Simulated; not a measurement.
**Ag started on an Al site in wurtzite AlN, 96 atoms, charge −1**

All numbers come from an electronic-structure code (PAW, plane waves, no spin–orbit coupling) at the single k point (¼, ¼, ¼) without its symmetry partners. The atoms were relaxed with PBEsol in a fixed cell; other functionals are single points on those atoms unless said otherwise. The valence top and gap of the host come from its small cell on a dense mesh, with the band extrema sought between the mesh points, lined up by the mean potential, PBEsol gap 4.09 eV, HSE06 gap 5.54 eV. The charge correction uses an assumed dielectric constant of 8.5.

Cell: a = 9.341 Å, b = 10.787 Å, c = 9.967 Å, α = 90.00°, β = 90.00°, γ = 90.00°.

Nearest atoms after relaxation, from the placed atom (for vacancies from the middle of the vacant sites): N at 2.16 Å, N at 2.17 Å, N at 2.17 Å, N at 2.18 Å, Al at 3.08 Å, Al at 3.08 Å, N at 3.08 Å, Al at 3.10 Å.

Chemical potentials μ are those of reference phases of the elements at zero temperature by the same functional (the usual solids, diamond for C, grey Sn, and the molecules H2, N2, O2, F2, Cl2, Br2 and S8).

```tsv
functional	E(defect) − E(host) − Σ nμ + q·E_VBM (eV)	monopole (eV)	alignment (eV)	formation energy at E_F = VBM (eV)	moment (μB)	wall time, shared host
PBEsol	8.93	0.24	-0.16	9.01	1.0	8.1 min on 7 threads of Neoverse-V2 (relaxation)
HSE06	10.31	0.24	-0.16	10.39	1.0	27 min on 7 threads of Neoverse-V2
```

HSE06 one-electron levels near the gap (the ten most localised at most), from the host's valence top, not corrected for the charge's images:

| level (eV) | spin | filling | atoms sharing it | element of the atom with most weight |
| --- | --- | --- | --- | --- |
| -0.29 | up | 1.00 | 45.5 | spread |
| -0.26 | up | 1.00 | 57.4 | spread |
| -0.25 | down | 1.00 | 40.4 | spread |
| -0.23 | down | 1.00 | 48.0 | spread |
| 0.55 | up | 1.00 | 7.8 | Ag |
| 0.90 | up | 1.00 | 6.6 | N |
| 1.01 | up | 1.00 | 6.6 | N |
| 1.07 | down | 1.00 | 6.2 | N |
| 1.22 | down | 1.00 | 6.6 | Ag |
| 2.27 | down | 0.00 | 5.3 | Ag |

PBEsol tends to spread a hole over several anions where a hybrid would trap it on one, and single points on PBEsol atoms lack that distortion.

All elements are taken at their own reference at once; growth conditions shift these energies, within the limits that competing phases set.

One k point and a cell of this size can leave errors of several tenths of an eV in such numbers.
